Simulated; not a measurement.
Input

```yaml
crystal:
  lattice:
    - [2.5409916081, 0.0, 0.0]
    - [-1.270495804, 2.2005632834, 0.0]
    - [0.0, 0.0, 8.3263230098]
  atoms:
    - { symbol: Ni, position: [1.0, 1.0, 0.0], spin: 0.657 }
    - { symbol: Ni, position: [1.0, 1.0, 0.5], spin: 0.657 }
    - { symbol: Ni, position: [0.3333333333, 0.6666666667, 0.25], spin: 0.669 }
    - { symbol: Ni, position: [0.6666666667, 0.3333333333, 0.75], spin: 0.669 }
hamiltonian:
  xc: pbesol
  pseudopotentials:
    kind: paw
    paw:
      Ni: "pseudopotentials/Ni.paw"
basis:
  ecutwfc: 420
  fft_grid_basis: typed
kpoints:
  mp_grid: { grid: [17, 17, 5], shift: [0, 0, 0] }
magnetization:
  spin_polarized: true
scf:
  occupations: { method: fermi_dirac, width: 0.05 }
  lower_state_search: "off"
output:
  stress: true
  write_density: true
  write_potential: true
  elf: true
  volumetric_format: npy
```

Output

```
Warning: the record states the generating functional pbe (its physics header spells it `PBE`), which answers neither for hamiltonian.xc's functional nor for the pbesol family's — results may be inconsistent (PPs are generated against a specific XC)
Engine: dft, x86_64-unknown-linux-gnu
Pseudopotentials: kind: paw
Pseudopotential: Ni, paw, valence charge 18, recommended cutoff 420 eV (normal) 
Functional definition: PBEsol
  exchange = pbesol_x
  correlation = pbesol_c
Crystal: 4 atoms, lattice volume = 46.558 Å³
Basis set: ecut = 420 eV, 921 PW (Γ)
Bands: 45, of which v1, the nominal top of the filled ones, is band 36 counted from 1 (35 counted from 0)
Symmetry: 24 space group operations
Space group: P63/mmc (ITA 194), of the structure as read, at distance tolerance 3.6e-5 Å
Magnetic group: BNS 194.263 (UNI 1493), of the structure as read, at distance tolerance 3.6e-5 Å
k-points: 99 of 1445
Non-local potential: Ni, projectors of the file, l = 0: 3, l = 1: 2, l = 2: 3, l = 3: 1
PAW form: soft (Blöchl's): semilocal exchange-correlation on the pseudo side does not see the compensation charge
PAW frozen core: Ni, regenerated for the run's functional, and the local potential with it (the file was generated under x = pbe(κ = 0.804, μ = 0.2195149727645171), c = pbe(β = 0.06672455060314922))
PAW one-centre angular grid: Ni, 590 points (default); XC on 64 Gauss nodes
Initial density: superposition of atomic densities (chi_scale 0.1, normalization cell)
Starting moments: Σ|m| = 2.652 μB on 4 of 4 sites
Initial wavefunctions: pseudopotential atomic-orbital guess
Functional: x = pbesol(κ = 0.804, μ = 0.12345679012345678), c = pbesol(β = 0.046)
iter 1 solved again at ethr=2.16e-4 eV; its pass at ethr=3.10e-3 eV (dr2=1.56e-1 eV) is discarded
SCF iter   1: F=—  HF=-23219.454556 eV  |F-HF|=—  |Δ(HF+E_count)|=         —  Δρ=2.52e-2 (↑2.52e-2 ↓1.14e-2)  dr2=1.54e-1  dr2_m=8.20e-2  M=2.503 μB ∫|m|=2.615 μB  β_m=1.00  ethr=2.16e-4  ⟨swp⟩=2.0  Hψ=39221  notcnv=0
spin=Collinear: Kerker preconditioning applied to the charge; magnetization (m = ρ↑ − ρ↓) channel mixes plain (no charge-response kernel on spin).
SCF iter   2: F=—  HF=-23219.477894 eV  |F-HF|=—  |Δ(HF+E_count)|=   2.33e-2  Δρ=1.26e-2 (↑1.26e-2 ↓7.72e-3)  dr2=6.65e-2  dr2_m=1.23e-2  M=2.509 μB ∫|m|=2.759 μB  β_m=1.00  ethr=2.14e-4  ⟨swp⟩=2.1  Hψ=12472  notcnv=0
SCF iter   3: F=—  HF=-23219.504101 eV  |F-HF|=—  |Δ(HF+E_count)|=   2.62e-2  Δρ=1.99e-2 (↑8.66e-3 ↓1.99e-2)  dr2=2.71e-1  dr2_m=2.47e-2  M=2.529 μB ∫|m|=2.823 μB  β_m=0.30  ethr=9.24e-5  ⟨swp⟩=2.6  Hψ=13552  notcnv=0
SCF iter   4: F=—  HF=-23219.513998 eV  |F-HF|=—  |Δ(HF+E_count)|=   9.90e-3  Δρ=5.24e-3 (↑5.24e-3 ↓2.05e-3)  dr2=8.60e-3  dr2_m=3.79e-3  M=2.554 μB ∫|m|=2.859 μB  β_m=1.00  ethr=9.24e-5  ⟨swp⟩=2.0  Hψ=10578  notcnv=0  defer=32
SCF iter   5: F=—  HF=-23219.511260 eV  |F-HF|=—  |Δ(HF+E_count)|=   2.74e-3  Δρ=2.68e-3 (↑1.49e-3 ↓2.68e-3)  dr2=1.22e-3  dr2_m=9.91e-4  M=2.577 μB ∫|m|=2.899 μB  β_m=1.00  ethr=1.19e-5  ⟨swp⟩=1.8  Hψ=11876  notcnv=0  defer=55
...
the search or the solves at the SCF's close seem to have found levels that the self-consistency loop had missed (the run counts 1). By its estimate they hold under 1e-12 electrons; where the run keeps them, the occupations were computed again with them
SCF 1 converged in 17 iterations: F = -23219.534043 eV  dr2 = 3.82e-9
SCF converged after 17 iterations
an eigenvalue changed by more than its tolerance at an iteration that met the thresholds in force, so the SCF went on 1 time: the last check found none over its tolerance
Magnetization: 2.6713 μB (37.3357 up, 34.6643 down)
Absolute magnetization: 3.0496 μB (∫|ρ↑−ρ↓|, with the PAW one-centre terms)
Spin contamination: 0.0317 ħ² per cell (⟨S²⟩ above its minimum at these occupations)
Per-site moments (μB) at R_I (Å): [(0.7035303856850642, 1.048159038337041), (0.7035303856850648, 1.048159038337041), (0.7116746642713584, 1.048159038337041), (0.7116746642713583, 1.048159038337041)]
Free energy (F): -23219.534043 eV
Harris-Foulkes:  -23219.534043 eV  (|F-HF|=3.75e-9)
Internal energy: -23219.468524 eV  (E = F + TS)
E sigma→0 (E₀):  -23219.501284 eV
Entropy (-TS):   -0.065519 eV (-16.380 meV/atom)
Fermi energy:    16.526549 eV
--- Per-component energies (eV) ---
  E_band       = -1240.951776
  E_kinetic    = 1123.837464
  E_local      = -14185.797928  (includes V_loc(G=0)·N_el)
  E_nonlocal   = 2548.253203
  E_hartree    = 5900.909817
  E_xc         = -334.635140
  E_vxc        = -432.950717  (∫ρ·V_xc dr)
  E_paw        = -6381.032787  (= ΣΔE_a)
  E_vpaw       = -2096.121928  (= ΣTr[D̂ρ^β])
  E_aug_tail   = 0.001787  (compensation charges beyond the density's cutoff)
  E_ewald      = -11891.794096
  E_core_change = 0.789155  (= ΣΔE_core)
  E_smearing   = -0.065519  (= −TS)
  E_closure    = -0.000000  (closes the sum)
  Σ components = -23219.534043   (vs F -23219.534043, Δ=0.00e0)
--- Stress (GPa, compression-positive) ---
      -19.624216       0.000000      -0.000000
        0.000000     -19.624216       0.000000
       -0.000000       0.000000     -19.502079
  P = ⅓ Tr σ = -19.5835 GPa (-195.835 kbar)
--- Band table (eV; the first three rows and the last of 198) ---
  k-point 0 ↑: bands = ["-86.7605", "-86.7548", "-86.7346", "-86.7288", "-47.3495", "-47.2779", "-47.2497", "-47.2140", "-47.2140", "-47.2072", "-47.2072", "-47.1917", "-47.1917", "-47.1849", "-47.1849", "-47.1774", "7.8047", "9.9328", "9.9380", "11.9359", "13.8885", "13.9406", "14.1962", "14.2183", "14.2183", "14.2193", "14.2193", "14.4098", "14.4098", "14.4456", "14.4456", "15.0943", "15.0943", "15.3353", "15.3353", "15.5345", "15.5345", "15.8374", "15.8374", "16.1702", "21.5753", "30.0371", "30.0475", "38.1425", "38.7879"]
  k-point 1 ↑: bands = ["-86.7601", "-86.7554", "-86.7339", "-86.7292", "-47.3454", "-47.2935", "-47.2340", "-47.2135", "-47.2135", "-47.2081", "-47.2081", "-47.1909", "-47.1909", "-47.1854", "-47.1854", "-47.1816", "7.8975", "9.2222", "10.6806", "11.8896", "13.9398", "14.0137", "14.1745", "14.2329", "14.2329", "14.2351", "14.2351", "14.3890", "14.3890", "14.4213", "14.4213", "15.1192", "15.1192", "15.3082", "15.3082", "15.5745", "15.5745", "15.7759", "15.8140", "15.8140", "22.1899", "27.7253", "32.4757", "38.1969", "38.6375"]
  k-point 2 ↑: bands = ["-86.7588", "-86.7571", "-86.7323", "-86.7305", "-47.3337", "-47.3155", "-47.2121", "-47.2121", "-47.2118", "-47.2100", "-47.2100", "-47.1935", "-47.1889", "-47.1889", "-47.1869", "-47.1869", "8.1730", "8.6214", "11.3168", "11.7134", "14.0292", "14.1142", "14.2683", "14.2683", "14.2759", "14.2759", "14.3420", "14.3461", "14.3461", "14.3655", "14.3655", "14.9950", "15.1794", "15.1794", "15.2491", "15.2491", "15.6604", "15.6604", "15.7495", "15.7495", "23.6663", "25.5732", "34.9736", "37.4074", "38.3528"]
  k-point 98 ↓: bands = ["-85.8528", "-85.8528", "-85.8421", "-85.8421", "-46.4686", "-46.4669", "-46.4602", "-46.4558", "-46.4385", "-46.4319", "-46.4298", "-46.4209", "-46.3779", "-46.3757", "-46.3695", "-46.3633", "13.5190", "13.5467", "13.5691", "13.6200", "13.7381", "13.8262", "13.8335", "13.8752", "14.5586", "14.5867", "14.6200", "14.6811", "15.5216", "15.5548", "15.9453", "15.9832", "16.4830", "16.5356", "16.6353", "16.6527", "20.6738", "20.7968", "21.4099", "21.4150", "22.6301", "22.8866", "24.5769", "24.8288", "26.1199"]
```

Timing: the PBEsol equation of state behind this (4 atoms in its input) took 25 s of wall time on 2 threads of Intel Xeon Platinum 8259CL (Skylake/Cascade Lake). The host was shared, so the time is rough. The program was a development build.
